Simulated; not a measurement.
PbS2 as a 2H monolayer at its r2SCAN geometry, run at 4 levels of theory. The calculation is spin-unpolarised, and the structure need not be a phase that has been made.

The LDA input:
```yaml
crystal:
  lattice:
    - [3.7264824909, 0.0, 0.0]
    - [-1.8632412454, 3.2272285039, 0.0]
    - [0.0, 0.0, 30.4008299968]
  atoms:
    - { symbol: Pb, position: [0.3333333333, 0.6666666667, 0.2960445488] }
    - { symbol: S, position: [0.6666666667, 0.3333333333, 0.3508320809] }
    - { symbol: S, position: [0.6666666667, 0.3333333333, 0.2412570167] }
  periodic: [true, true, false]
kpoints:
  mp_grid: { grid: [12, 12, 1] }
  band_path:
    path:
      - [0.0, 0.0, 0.0]
      - [0.5, 0.0, 0.0]
      - [0.3333333333, 0.3333333333, 0.0]
      - [0.0, 0.5, 0.0]
    npoints: 1
hamiltonian:
  xc: lda
scf:
  occupations: { method: fixed }
  n_extra_bands: 4
output:
  forces: true
  stress: true
  eigenvalues: true
```

Main results, then, where recorded, the levels near the gap in eV from the Fermi energy (columns number the bands from 0), one row a point of the path (Γ, M, K, M):
```
Crystal: 3 atoms, lattice volume = 365.607 Å³
Symmetry: 12 space group operations
Space group: P-6m2 (ITA 187)
```
```
Basis set: ecut = 420 eV, 7169 PW (Γ)
Bands: 17, of which v1, the nominal top of the filled ones, is band 13 counted from 1 (12 counted from 0)
k-points: 19 of 144 (time reversal used)
Free energy (F): -13340.493642 eV
Fermi energy:    -6.691491 eV
--- Forces (eV/Å), atoms counted from 1 ---
  atom   1  Pb      0.00000      0.00000      0.00000
  atom   2  S       0.00000      0.00000    -0.22441
  atom   3  S       0.00000      0.00000      0.22441
--- 2D stress c σ (N/m, compression-positive) ---
       -1.672305       0.000000       0.000000
        0.000000      -1.672305       0.000000
        0.000000       0.000000       0.000000
  P = ½ c Tr σ = -1.6723 N/m
```
```tsv
band_10	band_11	band_12	band_13	band_14	band_15
-0.591	0.000	0.000	0.305	4.199	5.180
-1.969	-0.423	-0.183	0.066	3.084	4.809
-2.809	-1.723	-0.071	0.813	2.998	6.537
-1.969	-0.423	-0.183	0.066	3.084	4.809
```

With LDA the valence top lies at Γ and the conduction bottom at M, 0.07 eV higher; the smallest vertical gap, at M, is 0.25 eV. (So small a gap could close between the points sampled.)

Q: Another run on the same cell gave
```
Basis set: ecut = 420 eV, 7169 PW (Γ)
Bands: 17, of which v1, the nominal top of the filled ones, is band 13 counted from 1 (12 counted from 0)
k-points: 7 of 36 (time reversal used)
hybrid outer 1: dexx = +1.066e-2 eV, tail = 1.05e-5 eV
hybrid outer 2: dexx = +1.772e-7 eV, tail = 3.30e-9 eV, Δε = 2.29e-3 eV, ΔF = 5.30e-3 eV/Å
Free energy (F): -13714.176496 eV
Fermi energy:    -7.082989 eV
--- Forces (eV/Å), atoms counted from 1 ---
  atom   1  Pb      0.00000      0.00000      0.00000
  atom   2  S       0.00000      0.00000    -0.31656
  atom   3  S       0.00000      0.00000      0.31656
--- 2D stress c σ (N/m, compression-positive) ---
       -0.805168       0.000000       0.000000
        0.000000      -0.805168       0.000000
        0.000000       0.000000       0.000000
  P = ½ c Tr σ = -0.8052 N/m
```
```tsv
band_10	band_11	band_12	band_13	band_14	band_15
-0.639	0.000	0.000	0.963	5.307	6.283
-2.122	-0.462	-0.298	0.734	4.002	5.908
-3.113	-1.845	-0.178	1.559	3.944	7.792
-2.122	-0.462	-0.298	0.734	4.002	5.908
```
Which level of theory and mesh gave it?

A: It is HSE06, judged by the exchange loop and the size of the gap (a near hybrid could fit too), on 6×6×1; the blocks that differ from the first input, but for the band path:
```yaml
kpoints:
  mp_grid: { grid: [6, 6, 1] }
hamiltonian:
  xc: hse06
```
With HSE06 the valence top lies at Γ and the conduction bottom at M, 0.73 eV higher; the smallest vertical gap, at Γ, is 0.96 eV. The mean in-plane stress at these positions is -0.8 N/m, compression counted positive. (The program warns that its thresholds are loose for a hybrid's stress.)

Q: In the first input these blocks are replaced (the band path and keys that only write files left aside):
```yaml
kpoints:
  mp_grid: { grid: [6, 6, 1] }
hamiltonian:
  xc: pbe0
```
What comes out?

A:
```
Basis set: ecut = 420 eV, 7169 PW (Γ)
Bands: 17, of which v1, the nominal top of the filled ones, is band 13 counted from 1 (12 counted from 0)
k-points: 7 of 36 (time reversal used)
Exchange kernel: α = 0.2500, full range, Wigner–Seitz truncation, v(0) = 18897.3275 eV·Å³, q-mesh 6×6×1
hybrid outer 1: dexx = +1.705e-2 eV, tail = 1.75e-5 eV
hybrid outer 2: dexx = +8.688e-7 eV, tail = 6.03e-9 eV, Δε = 2.88e-3 eV, ΔF = 9.97e-3 eV/Å
Free energy (F): -13711.505554 eV
Fermi energy:    -7.451266 eV
--- Forces (eV/Å), atoms counted from 1 ---
  atom   1  Pb      0.00000      0.00000      0.00000
  atom   2  S       0.00000      0.00000    -0.34884
  atom   3  S       0.00000      0.00000      0.34884
--- 2D stress c σ (N/m, compression-positive) ---
       -0.933661       0.000000       0.000000
        0.000000      -0.933661       0.000000
        0.000000       0.000000       0.000000
  P = ½ c Tr σ = -0.9337 N/m
```
```tsv
band_10	band_11	band_12	band_13	band_14	band_15
-0.615	0.000	0.000	1.621	6.010	7.018
-2.121	-0.463	-0.309	1.427	4.715	6.631
-3.135	-1.872	-0.191	2.282	4.664	8.548
-2.121	-0.463	-0.309	1.427	4.715	6.631
```
With PBE0 the valence top lies at Γ and the conduction bottom at M, 1.43 eV higher; the smallest vertical gap, at Γ, is 1.62 eV. With the atoms held, the mean in-plane stress is -0.9 N/m (compression positive). (The program warns that its thresholds are loose for a hybrid's stress.)

Q: Another run on the same cell gave
```
Basis set: ecut = 420 eV, 7169 PW (Γ)
Bands: 17, of which v1, the nominal top of the filled ones, is band 13 counted from 1 (12 counted from 0)
k-points: 7 of 36 (time reversal used)
hybrid outer 1: dexx = +1.037e0 eV, tail = 2.61e-3 eV
hybrid outer 2: dexx = +1.587e-4 eV, tail = 1.46e-5 eV, Δε = 3.11e-2 eV, ΔF = 4.55e-2 eV/Å
hybrid outer 3: dexx = +1.038e-6 eV, tail = 2.79e-8 eV, Δε = 1.40e-3 eV, ΔF = 8.19e-4 eV/Å
Free energy (F): -13545.966006 eV
Fermi energy:    -9.443224 eV
--- Forces (eV/Å), atoms counted from 1 ---
  atom   1  Pb      0.00000      0.00000      0.00000
  atom   2  S       0.00000      0.00000    -1.00351
  atom   3  S       0.00000      0.00000      1.00351
--- 2D stress c σ (N/m, compression-positive) ---
       -0.682290       0.000000       0.000000
        0.000000      -0.682290       0.000000
        0.000000       0.000000       0.000000
  P = ½ c Tr σ = -0.6823 N/m
```
```tsv
band_10	band_11	band_12	band_13	band_14	band_15
-0.811	0.000	0.000	5.995	9.754	9.773
-2.687	-0.691	-0.597	5.802	9.569	11.820
-4.047	-2.350	-0.540	6.908	9.621	14.037
-2.687	-0.691	-0.597	5.802	9.569	11.820
```
Which level of theory and mesh gave it?

A: It is Hartree-Fock, judged by the exchange loop and the size of the gap (a near hybrid could fit too), on 6×6×1; the blocks that differ from the first input, but for the band path:
```yaml
kpoints:
  mp_grid: { grid: [6, 6, 1] }
hamiltonian:
  xc: hf
```
With Hartree-Fock the valence top lies at Γ and the conduction bottom at M, 5.80 eV higher; the smallest vertical gap, at Γ, is 5.99 eV. With the atoms held, the mean in-plane stress is -0.7 N/m (compression positive). (The program warns that its thresholds are loose for a hybrid's stress.)

Small level splittings and stresses of the hybrids carry the error of their coarser meshes.

Totals of different functionals can't be compared.

Spin-orbit coupling is left out; in compounds of Pb, Bi, Tl or Hg it can lower a gap by up to about 1 eV, split its edges or invert the bands.

The meshes of the hybrids are coarse, so their gaps aren't converged to the digits shown.

Time and hardware: 7 timed runs behind this (inputs of 3 atoms) took 5.3 to 41 s of wall time each (median 26 s), on 2 threads of AMD EPYC 7R13 (Zen 3), plus one NVIDIA H100 GPU for 5 of the runs. For example: LDA single point, 5.3 s on 2 threads; PBE band structure, 8.1 s on 2 threads; r2SCAN relaxation, 25 s on one NVIDIA H100 GPU, with 2 threads; PBE relaxation, 26 s on one NVIDIA H100 GPU, with 2 threads; HSE06 single point, 39 s on one NVIDIA H100 GPU, with 2 threads; PBE0 single point, 41 s on one NVIDIA H100 GPU, with 2 threads. The times give a sense of scale, and aren't a controlled comparison. The hosts were shared, so the times are rough. The program was a development build.
